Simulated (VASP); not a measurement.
# AlN (P6_3mc) in VASP: a series of runs

Runs on AlN. Level: PBEsol. Tasks: relaxation of cell and atoms.

Program: VASP 6.6.1. These are calculated values, not measurements. Logs are shortened: lines on timing, memory, paths and dates and some standing lists are left out, and cuts for length are marked.

## 1. The structure

It takes space group P6_3mc (No. 186, hexagonal). Conventional cell: a = 3.097 Å, b = 3.097 Å, c = 5.032 Å, α = 90.00°, β = 90.00°, γ = 120.00°. Al (site symmetry 3m) has 4 N at 1.89 to 1.90 Å as nearest neighbours. N (site symmetry 3m) is surrounded by 4 Al at 1.89 to 1.90 Å.

The cell was built by a generator and needn't be a form met in nature.

## 2. Relaxation of cell and atoms, PBEsol

INCAR reads:

```
  ALGO = Normal
  EDIFF = 1E-6
  EDIFFG = -0.01
  ENCUT = 600
  GGA = PS
  IBRION = 2
  ISIF = 3
  ISMEAR = 0
  LASPH = T
  LCHARG = F
  LREAL = F
  LWAVE = F
  NELM = 80
  NSW = 90
  PREC = Accurate
  SIGMA = 0.03
```

KPOINTS reads:

```
k-points
0
Gamma
  12 12 5
```

POSCAR reads:

```
AlN
1.0
    3.0972944900      0.0000000000      0.0000000000
   -1.5486472500      2.6823357100      0.0000000000
    0.0000000000      0.0000000000      5.0316425600
Al N
2 2
Direct
    0.3333333300      0.6666666700      0.0000000000
    0.6666666700      0.3333333300      0.5000000000
    0.3333333300      0.6666666700      0.3750000000
    0.6666666700      0.3333333300      0.8750000000
```

Potentials or basis: VASP PAW PBE potentials, release 64 (Al, N).

Launch:

```
cat potpaw_PBE.64/Al/POTCAR potpaw_PBE.64/N/POTCAR > POTCAR
mpirun -np 1 vasp_std > vasp.out
```

OUTCAR:

```text
EDIFF = 1E-6
   EDIFFG = -0.01
   ENCUT = 600
   GGA = PS
   IBRION = 2
   ISIF = 3
   ISMEAR = 0
   LASPH = T
   LREAL = F
   NELM = 80
   NSW = 90
   PREC = Accurate

 ion  position               nearest neighbor table
   1  0.333  0.667  0.000-   3 1.89   4 1.90   4 1.90   4 1.90   2 3.09   2 3.09   2 3.09   2 3.09
                             2 3.09   2 3.09
   2  0.667  0.333  0.500-   4 1.89   3 1.90   3 1.90   3 1.90   1 3.09   1 3.09   1 3.09   1 3.09
                             1 3.09   1 3.09
   3  0.333  0.667  0.375-   1 1.89   2 1.90   2 1.90   2 1.90
   4  0.667  0.333  0.875-   2 1.89   1 1.90   1 1.90   1 1.90

  LATTYP: Found a hexagonal cell.
 ALAT       =     3.0972944900
 C/A-ratio  =     1.6245283024

  Lattice vectors:

 A1 = (   3.0972944900,   0.0000000000,   0.0000000000)
 A2 = (  -1.5486472500,   2.6823357100,   0.0000000000)
 A3 = (   0.0000000000,   0.0000000000,   5.0316425600)

Analysis of symmetry for initial positions (statically):
=====================================================================
 Subroutine PRICEL returns:
 Original cell was already a primitive cell.

 Routine SETGRP: Setting up the symmetry group for a
 hexagonal supercell.

 Subroutine GETGRP returns: Found 12 space group operations
 (whereof  6 operations were pure point group operations)
 out of a pool of 24 trial point group operations.

The static configuration has the point symmetry C_3v.
 The point group associated with its full space group is C_6v.

Analysis of symmetry for dynamics (positions and initial velocities):
=====================================================================
 Subroutine PRICEL returns:
 Original cell was already a primitive cell.

 Routine SETGRP: Setting up the symmetry group for a
 hexagonal supercell.

 Subroutine GETGRP returns: Found 12 space group operations
 (whereof  6 operations were pure point group operations)
 out of a pool of 24 trial point group operations.

The dynamic configuration has the point symmetry C_3v.
 The point group associated with its full space group is C_6v.

 Subroutine INISYM returns: Found 12 space group operations
 (whereof  6 operations are pure point group operations),
 and found     1 'primitive' translations

----------------------------------------------------------------------------------------

                                     Primitive cell

  volume of cell :      41.8028

  direct lattice vectors                    reciprocal lattice vectors
     3.097294490  0.000000000  0.000000000     0.322862422  0.186404707  0.000000000
    -1.548647250  2.682335710  0.000000000     0.000000000  0.372809412  0.000000000
     0.000000000  0.000000000  5.031642560     0.000000000  0.000000000  0.198742257

  length of vectors
     3.097294490  3.097294491  5.031642560     0.372809413  0.372809412  0.198742257

  position of ions in fractional coordinates (direct lattice)
     0.333333330  0.666666670  0.000000000
     0.666666670  0.333333330  0.500000000
     0.333333330  0.666666670  0.375000000
     0.666666670  0.333333330  0.875000000

  ion indices of the primitive-cell ions
   primitive index   ion index
                 1           1
                 2           2
                 3           3
                 4           4

----------------------------------------------------------------------------------------

 KPOINTS: k-points

Automatic generation of k-mesh.
 Grid dimensions read from file:
 generate k-points for:   12   12    5

 Generating k-lattice:

  Cartesian coordinates                     Fractional coordinates (reciprocal lattice)
     0.026905202  0.015533726  0.000000000     0.083333333  0.000000000  0.000000000
     0.000000000  0.031067451  0.000000000     0.000000000  0.083333333  0.000000000
     0.000000000  0.000000000  0.039748451     0.000000000  0.000000000  0.200000000

  Length of vectors
     0.031067451  0.031067451  0.039748451

  Shift w.r.t. Gamma in fractional coordinates (k-lattice)
     0.000000000  0.000000000  0.000000000

 Subroutine IBZKPT returns following result:
 ===========================================

 Found     57 irreducible k-points:

 Following reciprocal coordinates:
            Coordinates               Weight
  0.000000  0.000000  0.000000      1.000000
  0.083333  0.000000  0.000000      6.000000
  0.166667  0.000000  0.000000      6.000000
  0.250000  0.000000  0.000000      6.000000
  0.333333  0.000000  0.000000      6.000000
  0.416667  0.000000  0.000000      6.000000
[... 16 lines left out ...]
  0.250000  0.000000  0.200000     12.000000
  0.333333  0.000000  0.200000     12.000000
 [... further k-points ...]
   k-points           NKPTS =     57   k-points in BZ     NKDIM =     57   number of bands    NBANDS=     12
   number of dos      NEDOS =    301   number of ions     NIONS =      4
   total plane-waves  NPLWV =  31360
   dimension x,y,z NGX =    28 NGY =   28 NGZ =   40
   dimension x,y,z NGXF=    56 NGYF=   56 NGZF=   80
   ions per type =               2   2
   NGX,Y,Z   is equivalent  to a cutoff of  15.03, 15.03, 13.22 a.u.
   NGXF,Y,Z  is equivalent  to a cutoff of  30.06, 30.06, 26.43 a.u.
 SYSTEM =  unknown system
   PREC   = accura    normal or accurate (medium, high low for compatibility)
   ISTART =      0    job   : 0-new  1-cont  2-samecut
   ICHARG =      2    charge: 1-file 2-atom 10-const
   ISPIN  =      1    spin polarized calculation?
   LNONCOLLINEAR =      F non collinear calculations
   LSORBIT =      F    spin-orbit coupling
   LASPH  =      T    aspherical Exc in radial PAW
   ENCUT  =  600.0 eV  44.10 Ry    6.64 a.u.   6.19  6.19 10.05*2*pi/ulx,y,z
   NELM   =     80;   NELMIN=  2; NELMDL= -5     # of ELM steps
   EDIFF  = 0.1E-05   stopping-criterion for ELM
   LREAL  =      F    real-space projection
   EDIFFG = -.1E-01   stopping-criterion for IOM
   NSW    =     90    number of steps for IOM
   IBRION =      2    ionic relax: 0-MD 1-quasi-New 2-CG
   NFREE  =      1    steps in history (QN), initial steepest desc. (CG)
   ISIF   =      3    stress and relaxation
   ISYM   =      2    0-nonsym 1-usesym 2-fastsym
   POTIM  = 0.5000    time-step for ionic-motion
   TEBEG  =    0.0;   TEEND  =   0.0 temperature during run
   PSTRESS=    0.0 pullay stress
   NELECT =      16.0000    total number of electrons
   NUPDOWN=      -1.0000    fix difference up-down
   EMIN   =  10.00;   EMAX   =-10.00  energy-range for DOS
   EFERMI =   0.00;   METHOD = LEGACY
   ISMEAR =     0;   SIGMA  =   0.03  broadening in eV -4-tet -1-fermi 0-gaus
   EFERMI_NEDOS =   21; number of points for ismear=-14 and -15
   IALGO  =     38    algorithm
   IMIX   =      4    mixing-type and parameters
     AMIX     =   0.40;   BMIX     =  1.00
     AMIX_MAG =   1.60;   BMIX_MAG =  1.00
  volume/ion in A,a.u.               =      10.45        70.52
  Fermi-wavevector in a.u.,A,eV,Ry     =   1.188629  2.246183 19.222843  1.412839
  Thomas-Fermi vector in A             =   2.324754
   LORBIT       =      0    0 simple, 1 ext, 2 COOP (PROOUT), +10 PAW based schemes
   GGA     = PS    functional components
   LHFCALC =     F    Hartree Fock is set to
   AEXX    =    0.0000 exact exchange contribution
   IVDW    =     0    specifies the selected vdW correction
   LEPSILON=     F    determine dielectric tensor
   LRPA    =     F    only Hartree local field effects (RPA)
 conjugate gradient relaxation of ions
 non-spin polarized calculation
 Gauss-broadening in eV      SIGMA  =   0.03
  energy-cutoff  :      600.00
  volume of cell :       41.80
 maximum number of plane-waves:      1412
 NGX is ok and might be reduce to    28
   NGX = 13   NGY = 13   NGZ = 21

--------------------------------------- Ionic step        1  -------------------------------------------

 number of electron      16.0000003 magnetization

 Free energy of the ion-electron system (eV)
  ---------------------------------------------------
  ext. energy  EPLUGINS =         0.00000000
  ---------------------------------------------------
  free energy    TOTEN  =       -31.30437881 eV

  energy without entropy =      -31.30437881  energy(sigma->0) =      -31.30437881

------------------------ aborting loop because EDIFF is reached ----------------------------------------

  FORCE on cell =-STRESS in cart. coord.  units (eV):
  Direction    XX          YY          ZZ          XY          YZ          ZX
  --------------------------------------------------------------------------------------
  -------------------------------------------------------------------------------------
  Total        0.1643043      0.1643043     -0.1656896     -0.0000000      0.0000000      0.0000000
  in kB        6.2972967      6.2972967     -6.3503895     -0.0000000      0.0000000      0.0000000
  external PRESSURE =       2.0814013 kB  Pullay stress =       0.0000000 kB
[... 137 lines left out ...]
  energy  without entropy=      -31.3156330931  energy(sigma->0) =      -31.31563309

--------------------------------------- Ionic step        5  -------------------------------------------

 number of electron      16.0000001 magnetization

 Free energy of the ion-electron system (eV)
  ---------------------------------------------------
  ext. energy  EPLUGINS =         0.00000000
  ---------------------------------------------------
  free energy    TOTEN  =       -31.31569024 eV

  energy without entropy =      -31.31569024  energy(sigma->0) =      -31.31569024

 E-fermi :   6.2013     XC(G=0): -11.1005

 val. band max:        6.0507737063   @ k =   0.0000   0.0000   0.0000
 cond. band min:      10.1663176790   @ k =   0.0000   0.0000   0.0000
 fundamental gap:      4.1155439727
 Fermi energy:         6.2013339592

 k-point     1 :       0.0000    0.0000    0.0000
  band No.  band energies     occupation
      1      -9.1107      2.00000
      2      -6.9303      2.00000
      3       0.0006      2.00000
      4       5.1754      2.00000
      5       5.1754      2.00000
      6       5.8297      2.00000
      7       5.8297      2.00000
      8       6.0508      2.00000
      9      10.1663      0.00000
     10      12.6011      0.00000
     11      16.5450      0.00000
     12      17.0731      0.00000
[... 331 lines left out ...]
 k-point    24 :       0.3333    0.0000    0.2000
  band No.  band energies     occupation
      1      -7.7355      2.00000
      2      -6.5655      2.00000
      3       1.0485      2.00000
      4       2.0606      2.00000
      5       2.7846      2.00000
      6       4.2904      2.00000
      7       5.2595      2.00000
      8       5.3407      2.00000
      9      11.6779      0.00000
     10      12.5657      0.00000
     11      14.5649      0.00000
     12      16.0796      0.00000

 [... further k-points ...]

------------------------ aborting loop because EDIFF is reached ----------------------------------------

  FORCE on cell =-STRESS in cart. coord.  units (eV):
  Direction    XX          YY          ZZ          XY          YZ          ZX
  --------------------------------------------------------------------------------------
  -------------------------------------------------------------------------------------
  Total       -0.0343118     -0.0343118     -0.0125031      0.0000000      0.0000000      0.0000000
  in kB       -1.3140607     -1.3140607     -0.4788378      0.0000000      0.0000000      0.0000000
  external PRESSURE =      -1.0356531 kB  Pullay stress =       0.0000000 kB
[... 19 lines left out ...]
  FREE ENERGIE OF THE ION-ELECTRON SYSTEM (eV)
  ---------------------------------------------------
  free  energy   TOTEN  =       -31.3156902405 eV

  energy  without entropy=      -31.3156902405  energy(sigma->0) =      -31.31569024

 reached required accuracy - stopping structural energy minimisation
```

It took 43 s on 1 thread of Intel Xeon Platinum 8488C (Sapphire Rapids), shared host; peak memory 0.19 GiB.

Results:

| Property | Result |
| --- | --- |
| Free energy | -31.3157 eV |
| Relaxed volume | 10.46 Å³/atom |
| Relaxed cell | a = 3.114 Å, b = 3.114 Å, c = 4.983 Å, α = 90.00°, β = 90.00°, γ = 120.00° |
| Space group after relaxing (to 0.05 Å) | P6_3mc (No. 186) |
| Energy gained by relaxing | 2.8 meV/atom |
| Ionic steps | 5 |
| Pressure after relaxing | -0.1 GPa |
| Largest force after relaxing | 0.008 eV/Å |
| Band gap on the k mesh | 4.12 eV, direct |

Forces on the atoms (eV/Å):
```
Al   0.000  0.000 -0.008
Al   0.000  0.000 -0.008
N    0.000  0.000  0.008
N    0.000  0.000  0.008
```

Stress tensor (GPa, compression positive):
```
-0.13  0.00  0.00
 0.00 -0.13  0.00
 0.00  0.00 -0.05
```

Step by step:
| step | energy change (eV) | largest force (eV/Å) | pressure (GPa) | volume (Å³) |
| --- | --- | --- | --- | --- |
| 1 | 0.0000 | 0.2852 | 0.21 | 41.80 |
| 2 | -0.0083 | 0.0337 | -0.23 | 41.88 |
| 3 | -0.0083 | 0.0394 | -0.23 | 41.89 |
| 4 | -0.0113 | 0.0157 | -0.08 | 41.83 |
| 5 | -0.0113 | 0.0083 | -0.10 | 41.83 |

Final structure:
```
Al N
1.0
     3.11352    0.00000    0.00000
    -1.55676    2.69639    0.00000
     0.00000    0.00000    4.98316
Al N
2 2
Direct
  0.33333 0.66667 0.99657
  0.66667 0.33333 0.49657
  0.33333 0.66667 0.37843
  0.66667 0.33333 0.87843
```

Levels at points of the mesh, in eV from the valence-band top:
| k point | band 5 | band 6 | band 7 | band 8 | band 9 | band 10 | band 11 | band 12 |
| --- | --- | --- | --- | --- | --- | --- | --- | --- |
| (0.00, 0.00, 0.00) | -0.88 | -0.22 | -0.22 | 0.00 | 4.12 | 6.55 | 10.49 | 11.02 |
| (0.50, 0.00, 0.00) | -3.38 | -2.11 | -1.81 | -0.70 | 5.67 | 5.67 | 8.07 | 10.16 |

Caveat: the PAW data sets were made with another functional, which shifts forces and pressure a little; an odd mesh through Γ misses points on the zone boundary, where band edges often lie.

## 3. Relaxation of cell and atoms, PBEsol

INCAR, as its differences from that of step 2:

```diff
@@ -1,4 +1,4 @@
   ALGO = Normal
-  EDIFF = 1E-6
-  EDIFFG = -0.01
+  EDIFF = 1E-7
+  EDIFFG = -0.005
   ENCUT = 600
```

KPOINTS is that of step 2.

POSCAR reads:

```
AlN                                     
1.0
    3.1135200728     -0.0000000000      0.0000000000
   -1.5567600415      2.6963874769     -0.0000000000
    0.0000000000      0.0000000000      4.9831638550
  Al              N             
     2     2
Direct
     0.3333333300000021    0.6666666699999979    0.9965736044761041
     0.6666666699999979    0.3333333300000021    0.4965736044761042
     0.3333333300000021    0.6666666699999979    0.3784263955238958
     0.6666666699999979    0.3333333300000021    0.8784263955238959
```

Potentials or basis: VASP PAW PBE potentials, release 64 (Al, N).

Launch:

```
cat potpaw_PBE.64/Al/POTCAR potpaw_PBE.64/N/POTCAR > POTCAR
mpirun -np 1 vasp_std > vasp.out
```

It took 34 s on 1 thread of Intel Xeon Platinum 8488C (Sapphire Rapids), shared host; peak memory 0.18 GiB.

Results (log left out):

- Free energy: -31.3157 eV
- Relaxed volume: 10.45 Å³/atom
- Relaxed cell: a = 3.113 Å, b = 3.113 Å, c = 4.983 Å, α = 90.00°, β = 90.00°, γ = 120.00°
- Space group after relaxing (to 0.05 Å): P6_3mc (No. 186)
- Energy gained by relaxing: 0.0 meV/atom
- Ionic steps: 3
- Pressure after relaxing: 0.0 GPa
- Band gap on the k mesh: 4.12 eV, direct

Final structure:
```
Al N
1.0
     3.11281    0.00000    0.00000
    -1.55640    2.69577    0.00000
     0.00000    0.00000    4.98284
Al N
2 2
Direct
  0.33333 0.66667 0.99653
  0.66667 0.33333 0.49653
  0.33333 0.66667 0.37847
  0.66667 0.33333 0.87847
```

Levels at points of the mesh, in eV from the valence-band top:
| k point | band 6 | band 7 | band 8 | band 9 | band 10 | band 11 |
| --- | --- | --- | --- | --- | --- | --- |
| (0.00, 0.00, 0.00) | -0.22 | -0.22 | 0.00 | 4.12 | 6.56 | 10.50 |
| (0.50, 0.00, 0.00) | -2.11 | -1.81 | -0.70 | 5.67 | 5.67 | 8.08 |

Caveat: the PAW data sets were made with another functional, which shifts forces and pressure a little; an odd mesh through Γ misses points on the zone boundary, where band edges often lie.

(Continued in part 2 of 2.)
